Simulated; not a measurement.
## Calculated with an electronic-structure code: GaSnHPt, relaxation

Launch command:

```bash
dft run input.yaml --threads 2 --pin off --max-ram 3584MiB --backend cpu --events-out ev --progress --plain --runs-dir out
```

Input:

```yaml
crystal:
  lattice:
    - [4.059463, 0.0, 0.0]
    - [-2.029732, 3.515599, 0.0]
    - [0.0, 0.0, 4.71749]
  atoms:
    - { symbol: Pt, position: [0.0, 0.0, 0.0] }
    - { symbol: Ga, position: [0.6667, 0.3333, 0.5509] }
    - { symbol: H, position: [0.6667, 0.3333, 0.8737] }
    - { symbol: Sn, position: [0.3333, 0.6667, 0.4424] }
  symmetry: { tolerance: 0.0003 }
kpoints:
  mp_grid: { grid: [8, 8, 6], shift: [0, 0, 0] }
magnetization:
  spin_polarized: false
scf:
  occupations: { method: gaussian, width: 0.1941 }
  lower_state_search: "off"
hamiltonian:
  pseudopotentials: { kind: paw }
  xc: pbesol
basis:
  ecutwfc: 420
  fft_grid_basis: typed
relax:
  max_steps: 40
  cell: { p_target: 0.0 }
output:
  forces: true
  stress: true
  eigenvalues: true
  bader: true
  populations: true
  elf: true
  write_potential: true
  volumetric_format: npy
  dos:
    e_range: [-12, 8]
    de: 0.05
    projected: { site_lists: { Ga: [Ga], H: [H], Pt: [Pt], Sn: [Sn] } }
  write_density: true
checkpoint:
  read: saved_state
```

Origin of the cell: a known structure type with other elements, at an estimated volume, so it need not be a known compound.

The saved state is a converged single point of the same cell.

Steps («new basis» is an SCF on plane waves selected anew at the same cell):

| step | ΔF (meV/atom) | max force component (eV/Å) | P (GPa) | volume (Å³) | SCF iterations | step was |
| --- | --- | --- | --- | --- | --- | --- |
| 1 | 0.0 | 2.721 | 5.61 | 67.33 | 8 | accepted |
| 2 | -226.3 | 2.605 | 0.76 | 67.43 | 8 | accepted |
| 3 | -392.8 | 2.205 | -1.09 | 66.89 | 8 | accepted |
| 4 | -523.0 | 1.264 | -0.97 | 66.02 | 8 | accepted |
| 5 | -626.4 | 0.596 | -1.50 | 65.95 | 8 | accepted |
| 6 | -712.6 | 0.563 | 0.34 | 64.07 | 8 | accepted |
| 7 | -757.6 | 0.528 | -1.09 | 64.20 | 7 | accepted |
| 8 | -806.2 | 0.380 | -0.18 | 61.95 | 9 | accepted |
| 9 | -827.9 | 0.415 | -1.17 | 60.64 | 8 | accepted |
| 10 | -818.2 | 0.548 | 2.20 | 58.97 | 7 | rejected |
| 11 | -831.3 | 0.038 | -0.17 | 60.40 | 11 | accepted |
| 12 | -831.6 | 0.005 | -0.06 | 60.19 | 6 | accepted |
| 13 | -831.6 | 0.004 | 0.05 | 60.14 | 5 | accepted |
| 14 | -831.6 | 0.002 | -0.01 | 60.17 | 6 | accepted |
| 15 | -845.7 | 0.015 | 1.34 | 60.17 | 9 | new basis |
| 16 | -851.0 | 0.057 | 0.91 | 60.37 | 6 | accepted |
| 17 | -851.8 | 0.087 | -0.01 | 60.84 | 6 | accepted |
| 18 | -852.0 | 0.015 | -0.10 | 60.94 | 5 | accepted |
| 19 | -852.0 | 0.006 | 0.03 | 60.88 | 5 | accepted |
| 20 | -852.1 | 0.006 | 0.03 | 60.88 | 6 | new basis |

The starting structure.

Space group P3m1 (No. 156); the run's cell has a = 4.059 Å, b = 4.059 Å, c = 4.717 Å, α = 90.00°, β = 90.00°, γ = 120.00°. Shortest distances: Ga–H 1.52 Å, Ga–Sn 2.40 Å, H–Pt 2.42 Å, H–Sn 3.10 Å, Pt–Sn 3.14 Å, Ga–Pt 3.16 Å.

After:

Space group P3m1 (No. 156); the run's cell has a = 3.417 Å, b = 3.417 Å, c = 6.022 Å, α = 90.00°, β = 90.00°, γ = 120.00°. Shortest distances: H–Pt 1.98 Å, Ga–H 1.99 Å, Ga–Pt 2.66 Å, H–Sn 2.68 Å, Pt–Sn 2.82 Å, Ga–Sn 2.97 Å.

```yaml
crystal:
  lattice:
    - [3.41675, 0.00000, 0.00000]
    - [-1.70838, 2.95900, 0.00000]
    - [0.00000, 0.00000, 6.02194]
  atoms:
    - { symbol: Pt, position: [0.00000, 0.00000, 0.94901] }
    - { symbol: Ga, position: [0.66667, 0.33333, 0.65218] }
    - { symbol: H, position: [0.66667, 0.33333, 0.98283] }
    - { symbol: Sn, position: [0.33333, 0.66667, 0.28297] }
```

```yaml
Free_energy_lowered_by: 852.1 meV/atom
Volume_change: -9.57 %
Final_pressure: 0.03 GPa
Relaxation_steps_listed: 20
```

Caveats: no moments, though an odd count or open d shells may carry them; no spin-orbit coupling, though heavy elements are present; the relaxation held the start's symmetry, so the end may be a saddle point; wide smearing.

Time: 2 min on 2 threads of Arm Neoverse V2, on a shared host, peak memory 0.46 GiB, from a saved density.
